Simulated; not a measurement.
Input

```yaml
crystal:
  lattice:
    - [0.0, 3.3776569615, 3.3776569615]
    - [3.3776569615, 0.0, 3.3776569615]
    - [3.3776569615, 3.3776569615, 0.0]
  atoms:
    - { symbol: La, position: [0.125, 0.125, 0.125] }
    - { symbol: La, position: [0.875, 0.875, 0.875] }
hamiltonian:
  xc: rpbe
  pseudopotentials:
    kind: paw
    paw:
      La: "pseudopotentials/La.paw"
basis:
  ecutwfc: 420
  fft_grid_basis: typed
kpoints:
  mp_grid: { grid: [9, 9, 9], shift: [0, 0, 0] }
magnetization:
  spin_polarized: false
scf:
  occupations: { method: fermi_dirac, width: 0.1 }
  lower_state_search: "off"
output:
  stress: true
```

Terminal output

```
Engine: dft, x86_64-unknown-linux-gnu
Pseudopotentials: kind: paw
Pseudopotential: La, paw, valence charge 11, recommended cutoff 420 eV (normal) 
Functional definition: RPBE
  parameter kappa = 0.804
  parameter beta = 0.06672455060314922
  exchange = rpbe_x(kappa = kappa, mu = beta*pi^2/3)
  correlation = pbe_c(beta = beta)
Crystal: 2 atoms, lattice volume = 77.068 Å³
Basis set: ecut = 420 eV, 1459 PW (Γ)
Bands: 15, of which v1, the nominal top of the filled ones, is band 11 counted from 1 (10 counted from 0)
Symmetry: 48 space group operations
Space group: Fd-3m (ITA 227), of the structure as read, at distance tolerance 4.3e-5 Å
k-points: 35 of 729
Non-local potential: La, projectors of the file, l = 0: 3, l = 1: 2, l = 2: 2, l = 3: 3
PAW form: soft (Blöchl's): semilocal exchange-correlation on the pseudo side does not see the compensation charge
PAW frozen core: La, regenerated for the run's functional, and the local potential with it (the file was generated under x = pbe(κ = 0.804, μ = 0.2195149727645171), c = pbe(β = 0.06672455060314922))
PAW one-centre angular grid: La, 590 points (default); XC on 64 Gauss nodes
Initial density: superposition of atomic densities (neutral atoms: chi_scale 0, normalization atom), corrected by the library's trained network
Initial wavefunctions: pseudopotential atomic-orbital guess
Functional: x = rpbe, c = pbe(β = 0.06672455060314922)
SCF iter   1: F=—  HF=-12517.424388 eV  |F-HF|=—  |Δ(HF+E_count)|=         —  Δρ=8.22e-3  dr2=2.64e-2  ethr=1.77e-3  ⟨swp⟩=4.9  Hψ=2630  notcnv=0
SCF iter   2: F=—  HF=-12517.424446 eV  |F-HF|=—  |Δ(HF+E_count)|=   5.82e-5  Δρ=4.60e-3  dr2=8.53e-3  ethr=1.20e-4  ⟨swp⟩=2.3  Hψ=1173  notcnv=0
SCF iter   3: F=—  HF=-12517.425866 eV  |F-HF|=—  |Δ(HF+E_count)|=   1.42e-3  Δρ=6.31e-4  dr2=4.36e-4  ethr=3.88e-5  ⟨swp⟩=2.7  Hψ=986  notcnv=0
SCF iter   4: F=—  HF=-12517.426042 eV  |F-HF|=—  |Δ(HF+E_count)|=   1.76e-4  Δρ=1.81e-4  dr2=5.32e-5  ethr=1.98e-6  ⟨swp⟩=2.8  Hψ=867  notcnv=0
SCF iter   5: F=—  HF=-12517.426049 eV  |F-HF|=—  |Δ(HF+E_count)|=   7.13e-6  Δρ=5.23e-5  dr2=2.91e-6  ethr=2.42e-7  ⟨swp⟩=2.3  Hψ=776  notcnv=0
SCF iter   6: F=—  HF=-12517.426050 eV  |F-HF|=—  |Δ(HF+E_count)|=   3.58e-7  Δρ=1.82e-5  dr2=2.04e-7  ethr=1.32e-8  ⟨swp⟩=2.8  Hψ=1036  notcnv=0
SCF iter   7: F=-12517.426050 eV  HF=-12517.426050 eV  |F-HF|=7.22e-9  |Δ(HF+E_count)|=   4.71e-8  Δρ=4.02e-6  dr2=9.74e-9  ethr=4.55e-10  ⟨swp⟩=4.9  Hψ=2038  notcnv=0
SCF 1 converged in 7 iterations: F = -12517.426050 eV  dr2 = 9.74e-9
SCF converged after 7 iterations
Free energy (F): -12517.426050 eV
Harris-Foulkes:  -12517.426050 eV  (|F-HF|=7.22e-9)
Internal energy: -12517.347463 eV  (E = F + TS)
E sigma→0 (E₀):  -12517.386756 eV
Entropy (-TS):   -0.078587 eV (-39.294 meV/atom)
Fermi energy:    10.244596 eV
--- Per-component energies (eV) ---
  E_band       = -112.190490
  E_kinetic    = 395.851128
  E_local      = -886.053545  (includes V_loc(G=0)·N_el)
  E_nonlocal   = 190.319430
  E_hartree    = 305.466262
  E_xc         = -281.076567
  E_vxc        = -298.076121  (∫ρ·V_xc dr)
  E_paw        = -10852.357722  (= ΣΔE_a)
  E_vpaw       = -125.163031  (= ΣTr[D̂ρ^β])
  E_aug_tail   = -0.000000  (compensation charges beyond the density's cutoff)
  E_ewald      = -1389.384112
  E_core_change = -0.112337  (= ΣΔE_core)
  E_smearing   = -0.078587  (= −TS)
  E_closure    = 0.000000  (closes the sum)
  Σ components = -12517.426050   (vs F -12517.426050, Δ=0.00e0)
--- Stress (GPa, compression-positive) ---
       -0.005378      -0.000000       0.000000
        0.000000      -0.005378       0.000000
        0.000000      -0.000000      -0.005378
  P = ⅓ Tr σ = -0.0054 GPa (-0.054 kbar)
```

Timing: the RPBE equation of state behind this (2 atoms in its input) took 0.9 s (wall time) on 2 threads (processor not recorded). The program was a development build.
